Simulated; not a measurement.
## How far is this Ga4Sb3As from the hull?

All numbers below come from an electronic-structure code, DFT PBE, scalar-relativistic, plane waves, PAW. All cells share a 420 eV cutoff and Γ-centred k meshes spaced at most about 0.3 Å⁻¹ (about 0.25 or finer for metals, 2π included). No spin polarisation.

Energies over the elements count from the elements' standard structures at the same level, with no fitted energy shifts.

Temperature and zero-point effects are left out. The k mesh leaves some 4 meV/atom of noise in the energy of each metallic cell. These runs have no spin–orbit coupling, which can matter for Sb. The reference form of As is held partly by dispersion forces, which this level lacks.

The competitors are the elements and 8 reference phases of this chemical system (from databases or known types: Ga2SbAs, Ga3As, Ga3Sb, GaAs, GaSb, GaSb3, GaSbAs2, SbAs), relaxed at the same level; other known phases may be missing.

The candidate was reached from: Sb and As ordered on zinc blende sites.

```
Ga Sb As
1.0
     6.09940    0.00000    0.00000
     0.00000    6.09940    0.00000
     0.00000    0.00000    6.09940
Ga Sb As
4 3 1
Direct
  0.75880 0.75880 0.75880
  0.75880 0.24120 0.24120
  0.24120 0.75880 0.24120
  0.24120 0.24120 0.75880
  0.50000 0.50000 0.00000
  0.50000 0.00000 0.50000
  0.00000 0.50000 0.50000
  0.00000 0.00000 0.00000
```

Question: Is it stable, and against what?

Answer: Not stable. Its formation energy is -0.191 eV/atom. The lowest competing mixture at this composition is this:

```json
{"phase": "GaAs", "space group": "F-43m (No. 216)", "source": "COD", "share of atoms": "0.2500", "ΔE_f (eV/atom)": "-0.352"}
{"phase": "GaSb", "space group": "F-43m (No. 216)", "source": "COD", "share of atoms": "0.7500", "ΔE_f (eV/atom)": "-0.166"}
```

The mixture lies at -0.212 eV/atom, and the candidate lies 21 meV/atom above it (22 meV/atom from unrounded values). The candidate matches no cell in the subsets of the Crystallography Open Database and the Materials Project at hand. That margin is within the range where metastable phases are often made. Checks: no imaginary mode at Γ (other wave vectors untested).
